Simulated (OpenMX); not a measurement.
Runs of OpenMX 3.8.5 on NbC. It takes space group Pm-3m (No. 221, cubic). The conventional cell has a = 2.790 Å, b = 2.790 Å, c = 2.790 Å, α = 90.00°, β = 90.00°, γ = 90.00°. Nb (site symmetry m-3m) is surrounded by 8 C at 2.42 Å. Around C (site symmetry m-3m) lie 8 Nb at 2.42 Å. The cell was built by a generator and needn't be a form met in nature.

| level | gap on the mesh (eV) | pressure (GPa) |
| --- | --- | --- |
| PBE+D3 | none | -0.6 |
| PBE+D3(BJ) | none | -3.6 |
| PBE+D4 | none | (a) |
| PBE | none | 4.0 |

Alike in all rows: task single point; potentials or basis OpenMX 2013 PBE set, Nb7.0-s3p2d2, C6.0-s2p2d1, grid cutoff 400 Ry; no spin polarisation; cell as given; k mesh 7 × 7 × 7; smearing fermi-dirac 0.05 eV.

Problem. Fill in the values left out.

Solution. (a) -1.0.

Caveats: the basis of atomic orbitals isn't converged, which shifts pressures, moduli and gaps; pairwise dispersion overbinds metals, which lowers pressure and volume (some runs).

A k mesh can miss the band edges, and the runs leave out spin-orbit coupling on Nb.

A gap of «none» marks a metal or a gap under the smearing width.

Wall times with 2 atoms in the input: PBE single point, 82 s; PBE+D3 single point, 83 s; PBE+D3(BJ) single point, 83 s; PBE+D4 single point, 85 s. They ran on one thread of Arm Neoverse V2. The times give a sense of scale, and aren't a controlled comparison. The hosts were shared with other jobs.
